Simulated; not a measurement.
Level of theory: DFT PBE, scalar-relativistic, plane waves, PAW. Settings: cutoff 420 eV, Γ-centred meshes spaced at most about 0.3 Å⁻¹, and about 0.25 Å⁻¹ or finer for metals (2π included), Gaussian smearing. No spin polarisation.

Each guess is relaxed in cell and atoms at zero pressure, on a coarse mesh first where it starts far from rest and then on a converged one. The steps can't lower the symmetry of the start, but it can rise. Energies are static (0 K, no zero-point motion).

Two unrelaxed guesses for LiY3:

A.

```
CELL_PARAMETERS angstrom
4.28443 0.00000 0.00000
-2.14222 3.71043 0.00000
0.00000 0.00000 4.72378
ATOMIC_POSITIONS crystal
Li 0.00000 0.00000 0.50000
Y 0.33333 0.66667 0.60999
Y 0.66667 0.33333 0.39001
Y 0.00000 0.00000 0.00000
```

B.

```
CELL_PARAMETERS angstrom
-2.93855 2.93855 2.93855
2.93855 -2.93855 2.93855
2.93855 2.93855 -2.93855
ATOMIC_POSITIONS crystal
Li 0.00000 0.00000 0.00000
Y 0.00000 0.50000 0.50000
Y 0.50000 0.00000 0.50000
Y 0.50000 0.50000 0.00000
```

**Question.** Where do they end, and which end is lower?

**Answer.** A ends lower, by 15 meV/atom. A: P-3m1 at 18.8 Å³/atom → P-3m1 at 32.2 Å³/atom; B: Im-3m at 25.4 Å³/atom → Im-3m at 30.5 Å³/atom. Counting all near atoms (those within 1.25 times the shortest distance at each site; a plus sign parts nearer from farther groups; a slash parts the counts of unlike sites), the end of A has Li 2+6, Y 2/9 and the end of B has Li 6, Y 6. End of A. Conventional cell: a = 5.298 Å, c = 5.298 Å. Li has 2 Y at 2.65 Å and 6 Y at 3.14 Å; around Y on a site of symmetry 3m lie 3 Li at 3.14 Å, 3 Y at 3.36 Å and 3 Y at 3.63 Å; around Y on a site of symmetry -3m lie 2 Li at 2.65 Å and 6 Y at 3.63 Å. End of B. Conventional cell: a = 6.248 Å. Li is surrounded by 6 Y at 3.12 Å; around Y lie 2 Li at 3.12 Å and 4 Y at 3.12 Å.

Ends held by symmetry can be saddle points. Neither end is the lowest form computed: that has Li and Y ordered on fcc sites, space group P4/mmm (No. 123) and lies 0.53 eV/atom below the better end. Even the lowest of the cells shown lies +0.59 eV/atom against the elements. The k mesh leaves some 4 meV/atom of noise in the energy of each metallic cell. Some structure types and database cells were kept out of the candidates from the start, so a known form may be missing.
